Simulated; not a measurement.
**ThTe, settings compared**

input.yaml:

```yaml
crystal:
  lattice:
    - [7.60380284, 0.00609986, 0.01249574]
    - [0.00304942, 3.83381595, 0.00916551]
    - [0.00624787, 0.00916551, 3.82445682]
  atoms:
    - { symbol: Th, position: [0.008915, 0.021498, 0.038421] }
    - { symbol: Th, position: [0.473157, 0.042642, 0.998446] }
    - { symbol: Te, position: [0.240896, 0.508286, 0.512115] }
    - { symbol: Te, position: [0.761393, 0.531651, 0.493384] }
kpoints:
  mp_grid: { grid: [3, 5, 5], shift: [0.5, 0.0, 0.0] }
magnetization:
  spin_polarized: false
scf:
  occupations: { method: fermi_dirac, width: 0.103 }
hamiltonian:
  pseudopotentials: { kind: paw }
  xc: r2scan
basis:
  ecutwfc: 500
output:
  forces: true
  stress: true
  eigenvalues: true
```

Run with:

```bash
dft run input.yaml --threads 1 --pin off --max-ram 2560MiB --backend cpu --events-out ev --progress --plain --runs-dir out
```

Origin of the cell: a known structure type with other elements, at an estimated volume, so it need not be a known compound.

Output of this run (shortened):

```
SCF iter   1: F=—  HF=-40483.099757 eV  Δρ=9.95e-3  dr2=1.63e-1  dr2_τ=1.57e-2
SCF iter   2: F=—  HF=-40483.282993 eV  Δρ=6.37e-3  dr2=5.92e-2  dr2_τ=2.20e-3
SCF iter   3: F=—  HF=-40483.282039 eV  Δρ=1.26e-3  dr2=2.27e-3  dr2_τ=1.80e-4
SCF iter   4: F=—  HF=-40483.283217 eV  Δρ=5.57e-4  dr2=5.17e-4  dr2_τ=1.09e-5
SCF iter   5: F=—  HF=-40483.283401 eV  Δρ=1.78e-4  dr2=8.67e-5  dr2_τ=3.30e-6
SCF iter   6: F=—  HF=-40483.283429 eV  Δρ=6.65e-5  dr2=1.01e-5  dr2_τ=2.40e-7
SCF iter   7: F=—  HF=-40483.283434 eV  Δρ=2.43e-5  dr2=2.08e-6  dr2_τ=2.11e-8
SCF iter   8: F=—  HF=-40483.283435 eV  Δρ=8.59e-6  dr2=3.25e-7  dr2_τ=4.20e-9
SCF iter   9: F=-40483.283435 eV  HF=-40483.283435 eV  Δρ=4.23e-6  dr2=3.87e-8  dr2_τ=2.11e-10
SCF 1 converged in 9 iterations: F = -40483.283435 eV  dr2 = 3.87e-8
SCF converged after 9 iterations
Free energy (F): -40483.283435 eV
Harris-Foulkes:  -40483.283435 eV  (|F-HF|=1.11e-8)
Internal energy: -40483.181287 eV  (E = F + TS)
E sigma→0 (E₀):  -40483.232361 eV
Entropy (-TS):   -0.102148 eV (-25.537 meV/atom)
Fermi energy:    15.796365 eV
--- Per-component energies (eV) ---
  E_band       = -375.785130
  E_kinetic    = 818.185709
  E_local      = -2723.409713  (includes V_loc(G=0)·N_el)
  E_nonlocal   = -308.077215
  E_hartree    = 1646.999272
  E_xc         = -979.897151
  E_vxc        = -619.252329  (∫ρ·V_xc dr)
  E_paw        = -33524.540719  (= ΣΔE_a)
  E_vpaw       = -870.222308  (= ΣTr[D̂ρ^β])
  E_aug_tail   = -0.000077  (compensation charges beyond the density's cutoff)
  E_vtau       = 32.998247  (kinetic-family band-sum trace: ∫τ·v_τ [+ j·A + Jᵃ·Aᵃ] dr)
  E_ewald      = -5413.306703
  E_core_change = 0.865309  (= ΣΔE_core)
  E_smearing   = -0.102148  (= −TS)
  Σ components = -40483.283435   (vs F -40483.283435, Δ=0.00e0)
--- Forces (eV/Å), atoms counted from 1 ---
  atom   1  Th    -1.293176    -0.035222    -0.727216
  atom   2  Th     1.896712    -0.442827     0.136388
  atom   3  Te     0.290402     0.602910     0.081368
  atom   4  Te    -0.893936    -0.124888     0.509461
  max |Σ_I F_I| component: 2.75e-5 eV/Å
--- Stress (GPa, compression-positive) ---
        6.438832      -0.148237      -0.374521
       -0.148237       4.385940      -0.407750
       -0.374520      -0.407750       4.634290
  P = ⅓ Tr σ = 5.1530 GPa (51.530 kbar)
```

The same input was run again with these changes:

1. `hamiltonian.hubbard` default → { sites: [{ species: Th, l: f, u_eff: 8.0 }], double_counting: fll }
2. `hamiltonian.xc` r2scan → lda
3. `scf.eigensolver.kind` default → davidson
4. `scf.max_iter` default → 5

```
 run                end  SCF iterations  P (GPa)  max force component (eV/Å)  moment (μB)  ΔE(σ→0) (meV/atom)
base          converged               9     5.15                       1.897            –                   0
   1          converged               9    10.88                       2.257            –                   –
   2          converged               8    -1.04                       1.696            –                   –
   3          converged               9     5.15                       1.897            –                0.00
   4  SCF not converged               5        –                           –            –                   –
```

Energies are compared only where functional, datasets, charge and starting cell are the same.

Caveats of the base run: no spin-orbit coupling, though heavy elements are present; the k mesh is coarse if the cell is a metal.

The base run took 50 s on 1 thread of Arm Neoverse V1, with other jobs on the host, peak memory 0.61 GiB, from the program's own first density.
